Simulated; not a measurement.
**Be3SeO2: start and end of a relaxation**

The guess for Be3SeO2 was made by a generator: random cell by space group and Wyckoff sites (P4mm, No. 99). Lengths were set from tabulated atomic sizes, so they are only a guess.

start.cif

```cif
data_structure
_symmetry_space_group_name_H-M 'P 1'
_symmetry_Int_Tables_number 1
_cell_length_a 3.1073
_cell_length_b 3.1073
_cell_length_c 7.2066
_cell_angle_alpha 90.000
_cell_angle_beta 90.000
_cell_angle_gamma 90.000
_cell_volume 69.58
loop_
_atom_site_label
_atom_site_type_symbol
_atom_site_fract_x
_atom_site_fract_y
_atom_site_fract_z
_atom_site_occupancy
Be1 Be 0.50000 0.00000 0.63913 1
Be2 Be 0.00000 0.50000 0.63913 1
Be3 Be 0.50000 0.50000 0.62447 1
Se1 Se 0.50000 0.50000 0.94118 1
O1 O 0.50000 0.00000 0.21938 1
O2 O 0.00000 0.50000 0.21938 1
```

These are results of DFT PBE, scalar-relativistic, plane waves, PAW, not measurements. Cutoff 420 eV, Gaussian smearing, Γ-centred meshes. Cell and atoms relax first on a coarse mesh and then on a finer one. In between, the cell is made exact in the group found at 0.06 Å. In metals the finer mesh still leaves noise of several meV/atom or more. The steps can't lower the symmetry of their start. No spin polarisation in the relaxation; trial moments died out in a coarse test.

end.cif

```cif
data_structure
_symmetry_space_group_name_H-M 'P 1'
_symmetry_Int_Tables_number 1
_cell_length_a 3.6172
_cell_length_b 3.6172
_cell_length_c 5.7451
_cell_angle_alpha 90.000
_cell_angle_beta 90.000
_cell_angle_gamma 90.000
_cell_volume 75.17
loop_
_atom_site_label
_atom_site_type_symbol
_atom_site_fract_x
_atom_site_fract_y
_atom_site_fract_z
_atom_site_occupancy
Be1 Be 0.50000 0.00000 0.64222 1
Be2 Be 0.00000 0.50000 0.64222 1
Be3 Be 0.50000 0.50000 0.33990 1
Se1 Se 0.50000 0.50000 0.87560 1
O1 O 0.50000 0.00000 0.39137 1
O2 O 0.00000 0.50000 0.39137 1
```

The symmetry stays P4mm (No. 99). The volume per atom grows by 8.0 %, from 11.6 to 12.5 Å³. The shortest distance goes from 1.56 Å (Be–Be) to 1.44 Å (Be–O). The ratio c/a of the conventional cell changes by a factor of 0.68. The energy falls by about 3.2 eV/atom (the start's value is from the coarse mesh). The end is written in a standard setting, so origin, axes and order of atoms can differ from the start's.

```json
{"Volume per atom": "12.53 Å³", "Density": "3.05 g/cm³", "Energy over the elements": "−1.20 eV/atom", "Gap on the 10×10×8 mesh of the 6-atom cell": "0 eV (the bands meet within 0.015 eV)"}
```

Energies over the elements count from the elements' standard structures at the same level (O₂ as a molecule), with no fitted energy shifts.

The last run used Gaussian smearing of 0.10 eV. The zero gap may come from the functional, which often closes small gaps. The reference form of Se is held partly by dispersion forces, which this level lacks. Symmetry constrained the relaxation, so the result can be a saddle point. In all, the 4 runs took 2.7 min on 1 thread of Intel(R) Xeon(R) 6975P-C (Granite Rapids), on a shared host. Another cell of Be3SeO2 relaxed alike, in P6/mmm, lies 0.32 eV/atom lower, so this cell isn't the stable form at this level.
